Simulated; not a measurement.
**Does the structure type survive?**

Level of theory: DFT PBE, scalar-relativistic, plane waves, PAW. All cells share a 420 eV cutoff and Γ-centred k meshes spaced at most 0.3 Å⁻¹ (0.19 for metals, 2π included).

Each formula is placed on the named type at a guessed volume, then cell and atoms relax at zero pressure without lowering the symmetry. Keeping the type says nothing about stability against other structures or lower symmetry. Neighbours of unlike kind are counted within 25 % of the shortest distance of their pair. The atoms listed around a site end at a clear gap in distance instead, so their number can differ.

Question: MgH on the MnP type (Pnma, No. 62), with Mg for Mn, H for P: does the type hold?

Answer: No. It keeps the space group, but the neighbours change from Mg 6 H; H 6 Mg to Mg 4 H; H 4 Mg, with a = 6.909 Å, b = 3.114 Å, c = 4.793 Å. Mg is coordinated by 4 H at 2.04–2.12 Å; around H lie 4 Mg at 2.04–2.12 Å and 2 H at 2.49 Å.

Question: Does In3C keep the Li3N type (P6/mmm, No. 191), with C for N, In for Li?

Answer: Only loosely: it keeps the symmetry, but the neighbours change from In 2.7 C; C 8 In to In 0.7 C; C 2 In. It has a = 5.174 Å, c = 4.389 Å. In on Wyckoff site b (1 atom of the primitive cell) is coordinated by 2 C at 2.19 Å; In on Wyckoff site c (2 atoms of the primitive cell) has 3 C at 2.99 Å and 3 In at 2.99 Å; around C lie 2 In at 2.19 Å.

Cost: 2 runs of about 4.6 core-minutes in all, on Arm Neoverse V2, AMD EPYC (Zen 3) (shared hosts).